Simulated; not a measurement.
Structure: CsH in the rocksalt structure, at its r2SCAN minimum. Cs has 6 H at 3.19 Å; H has 6 Cs at 3.19 Å.

Space group Fm-3m (No. 225). a = 6.379 Å, b = 6.379 Å, c = 6.379 Å, α = 90.00°, β = 90.00°, γ = 90.00°

| atom | site | symmetry | x | y | z |
| --- | --- | --- | --- | --- | --- |
| Cs | 4a | m-3m | 0.0000 | 0.0000 | 0.0000 |
| H | 4b | m-3m | 0.5000 | 0.0000 | 0.0000 |

4 runs of the program on this cell differ in the functional (and in the settings that go with it). Levels are in eV from each run's valence top; v1 is the last filled band, c1 the first empty one.

Run A, mean stress 0.0 GPa (compression positive):

| point | v2 | v1 | c1 | c2 |
| --- | --- | --- | --- | --- |
| Γ | -8.29 | -1.70 | 6.37 | 6.37 |
| X | -8.57 | -1.18 | 4.14 | 6.67 |
| U | -8.51 | -0.78 | 4.45 | 5.87 |
| L | -8.39 | 0.00 | 3.26 | 5.91 |
| W | -8.62 | -0.74 | 5.20 | 5.20 |

Run B, mean stress -1.3 GPa (compression positive):

| point | v2 | v1 | c1 | c2 |
| --- | --- | --- | --- | --- |
| Γ | -7.89 | -1.86 | 5.01 | 5.01 |
| X | -8.17 | -1.20 | 2.88 | 5.30 |
| U | -8.11 | -0.79 | 3.17 | 4.56 |
| L | -7.98 | 0.00 | 1.96 | 4.58 |
| W | -8.21 | -0.75 | 3.91 | 3.91 |

Run C, mean stress 0.0 GPa (compression positive):

| point | v2 | v1 | c1 | c2 |
| --- | --- | --- | --- | --- |
| Γ | -8.15 | -1.63 | 5.70 | 5.70 |
| X | -8.42 | -1.13 | 3.52 | 6.07 |
| U | -8.36 | -0.75 | 3.83 | 5.25 |
| L | -8.24 | 0.00 | 2.68 | 5.27 |
| W | -8.46 | -0.71 | 4.57 | 4.57 |

Run D, mean stress +0.1 GPa (compression positive):

| point | v2 | v1 | c1 | c2 |
| --- | --- | --- | --- | --- |
| Γ | -8.33 | -1.82 | 7.10 | 7.10 |
| X | -8.61 | -1.25 | 4.93 | 7.40 |
| U | -8.55 | -0.82 | 5.22 | 6.64 |
| L | -8.43 | 0.00 | 3.97 | 6.60 |
| W | -8.67 | -0.78 | 5.98 | 5.98 |

**Question.** Match the runs to LDA, r2SCAN, r2SCANh, PBE0.

**Answer.** A is r2SCANh, B is LDA, C is r2SCAN, D is PBE0. In order of the gap: LDA 1.96, r2SCAN 2.68, r2SCANh 3.26, PBE0 3.97 eV.

No spin polarisation and no zero-point or thermal motion.

Spin-orbit coupling is left out.

The program warns that its thresholds are loose for a hybrid's stress.

Wall-clock times with 2 atoms in the input: LDA single point, 1.8 s; PBE band structure, 2.4 s; r2SCAN single point, 4.9 s; PBE relaxation, 7.9 s; r2SCAN relaxation, 10 s; PBE0 single point, 1.8 min; r2SCANh single point, 2.8 min. They ran on 2 threads (processor not recorded). Launch command: `dft run input.yaml --threads 2 --pin off --max-ram 2211MiB --backend cpu --events-out ev --progress --plain --runs-dir out`. Each time covers all that its run computed. The program was a development build.
